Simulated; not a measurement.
Level of theory: DFT PBE, scalar-relativistic, plane waves, PAW. Cutoff 420 eV, Γ-centred 12×6×12 mesh (8-atom cell), Gaussian smearing of 0.10 eV, no spin polarisation.

Formation energies are uncorrected and count from the elements' standard states at the same level.

Task: Find a candidate orthorhombic metal that holds Si and 2 more elements, with a formation energy near −1.26 eV/atom and about 9 Å³ per atom, in a cell of 8 atoms.

Result: Ti₃SiN₄, space group Pmm2 (No. 25). Ti on a site of symmetry m is surrounded by 1 N at 1.99 Å, 5 N at 2.15–2.19 Å, 2 Si at 2.89 Å and 8 Ti at 2.92–3.06 Å; Ti on a site of symmetry mm2 has 4 N at 2.13–2.14 Å, 2 N at 2.33 Å and 12 Ti at 2.92–3.06 Å; around Si lie 4 N at 1.79–1.85 Å, 2 N at 2.55 Å and 4 Ti at 2.89 Å; N on a site of symmetry mm2 is surrounded by 2 Ti at 1.99 Å and 4 Ti at 2.13–2.14 Å; 2 more sites not described.

```
CELL_PARAMETERS angstrom
2.99166 0.00000 0.00000
0.00000 8.30137 0.00000
0.00000 0.00000 3.05701
ATOMIC_POSITIONS crystal
Ti 0.50000 0.26064 0.00267
Ti 0.00000 0.50000 0.50522
Ti 0.50000 0.73936 0.00267
Si 0.00000 0.00000 0.39267
N 0.50000 0.50000 0.00347
N 0.00000 0.78094 0.51160
N 0.50000 0.00000 0.07006
N 0.00000 0.21906 0.51160
```

- Volume per atom: 9.49 Å³
- Density: 4.98 g/cm³
- Formation energy: −1.26 eV/atom
- Gap on the 12×6×12 mesh of the 8-atom cell: 0 eV (a metal)

It was reached by relaxing an invented guess, and it needn't be the stable form of this composition. Other answers may fit too; this one was computed.

This cell was reached by moving the atoms of another relaxed cell at random and relaxing again, last within the group found; it had no such test of its own.

Wall-clock times with 8 atoms in the input, where recorded: PBE single point (3 runs), 3.9 to 19 s each; PBE cell relaxation, 2.2 min. They ran on one thread of Intel Xeon 6975P-C (Granite Rapids). Launch command: `dft run input.yaml --threads 1 --pin off --max-ram 2560MiB --backend cpu --events-out ev --progress --plain --runs-dir out`. The times give a sense of scale, and aren't a controlled comparison. The hosts were shared, so the times are rough. The program was a development build.
